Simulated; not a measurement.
**Cs₂Pt₃S₄, a known structure type with other elements, at an estimated volume**

```
S Cs Pt
1.0
     3.17426    0.00000    5.37166
     3.17552   -7.09496    0.00000
     3.17679    0.00000   -5.37166
S Cs Pt
4 2 3
Direct
  0.55700 0.21400 0.22000
  0.22900 0.21400 0.56600
  0.44300 0.78600 0.78000
  0.77100 0.78600 0.43400
  0.16300 0.67400 0.16300
  0.83700 0.32600 0.83700
  0.50000 0.00000 0.50000
  0.00000 0.00000 0.50000
  0.50000 0.00000 0.00000
```

The numbers come from plane-wave PAW DFT: PBE, no spin polarisation, 420 eV, 5×5×5 Γ-centred k points, methfessel-paxton occupations (width 0.1015 eV). Nothing was relaxed.

Q: Is there a gap, and of what kind?

A: The gap is 1.33 eV, indirect (the least direct gap found is 1.55 eV). A semilocal functional usually gives too small a gap.

Q: Is it stable against the elements?

A: -0.75 eV an atom against the elements' usual phases (free molecules for gases, crystals otherwise, with no correction for O₂ or N₂), so it is bound against them; other compounds may still compete. Relaxing would lower it.

Q: What is the character of the valence top and the conduction bottom?

A: Within 0.7 eV of the edges, the states project mainly on Pt d (63 %) and S p (31 %) below the gap and on S p (51 %) and Pt d (35 %) above it.

Q: Which element gives electrons and which takes them?

A: Bader charges in e: Cs +0.81, Pt +0.13, S -0.50. In the mean Cs gives up most and S takes most.

Q: What do density and ELF say about some of the short contacts?

A: S–Pt at 2.35 Å: least valence density 0.69 e/Å³ and ELF 0.42 there. Cs–S at 3.65 Å: least valence density 0.06 e/Å³ and ELF 0.04 there, a closed-shell (ionic or weak) contact. Cs–Pt at 3.88 Å: least valence density 0.05 e/Å³ and ELF 0.05 there. Both are smooth PAW fields, read partly inside the augmentation spheres.

Q: Which atom feels the largest force, and which way?

A: The largest is on S1 (and as large on other atoms): 0.33 eV/Å, components (0.28, 0.17, 0.00). It makes 104° with the line to a nearest neighbour, Pt9 at 2.35 Å.

Q: What does the stress say?

A: The pressure is 1.7 GPa (compression positive), so with the atoms held at these fractions the cell would first expand. The principal stresses -0.1, 1.9, 3.2 GPa differ, so its shape would change too.

Origin: a known structure type with other elements, at an estimated volume, so it need not be a known compound. Caveats: no spin-orbit coupling, which can shift this gap by tenths of an eV.

The run behind this (9 atoms in its input) took 2.4 min on one thread (processor not recorded). The program was a development build.
